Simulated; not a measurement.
# Sr₃Nb: from a trial structure to a relaxed crystal

Method: DFT PBE, scalar-relativistic, plane waves, PAW. Cutoff 420 eV, Γ-centred k mesh, Gaussian smearing, no spin polarisation in the final step.

Sr₃Nb was placed on the Cu3Au (L1_2) structure type (Pm-3m, No. 221), with Nb in place of Au, Sr in place of Cu, at a guessed volume.

```yaml
crystal:
  lattice:
    - [4.80658, 0.00000, 0.00000]
    - [0.00000, 4.80658, 0.00000]
    - [0.00000, 0.00000, 4.80658]
  atoms:
    - { symbol: Sr, position: [0.00000, 0.50000, 0.50000] }
    - { symbol: Sr, position: [0.50000, 0.00000, 0.50000] }
    - { symbol: Sr, position: [0.50000, 0.50000, 0.00000] }
    - { symbol: Nb, position: [0.00000, 0.00000, 0.00000] }
```

Cell and atoms relax at zero pressure; the relaxation can't lower the symmetry of the start. After a coarse first stage the cell is made exact in the group found at 0.06 Å.

Energies over the elements count from the elements' standard structures at the same level, with no empirical corrections.

(1) What does it relax into?

(2) What are its volume, energy, density and gap?

## Answers

(1) It keeps Pm-3m (No. 221). The result has the Cu3Au (L1_2) structure. Conventional cell: a = 5.320 Å. Around Sr lie 4 Nb at 3.76 Å and 8 Sr at 3.76 Å; around Nb lie 12 Sr at 3.76 Å.

```cif
data_structure
_symmetry_space_group_name_H-M 'Pm-3m'
_symmetry_Int_Tables_number 221
_cell_length_a 5.3200
_cell_length_b 5.3200
_cell_length_c 5.3200
_cell_angle_alpha 90.000
_cell_angle_beta 90.000
_cell_angle_gamma 90.000
_cell_volume 150.57
loop_
_atom_site_label
_atom_site_type_symbol
_atom_site_symmetry_multiplicity
_atom_site_Wyckoff_symbol
_atom_site_fract_x
_atom_site_fract_y
_atom_site_fract_z
_atom_site_occupancy
Sr1 Sr 3 c 0.00000 0.50000 0.50000 1
Nb1 Nb 1 a 0.00000 0.00000 0.00000 1
```

(2) The volume per atom is 37.64 Å³ and the density is 3.92 g/cm³. The energy over the elements is 0.90 eV/atom and the gap on the 10×10×10 mesh is 0 eV (a metal).

The final run used a 10×10×10 mesh on its 4-atom cell and 0.10 eV smearing. The k mesh leaves about 4 meV/atom of noise in metals. A later test with randomly moved atoms came back to it.

Cost: 5 runs of about 2.7 core-minutes in all, on Arm Neoverse V2 (shared hosts).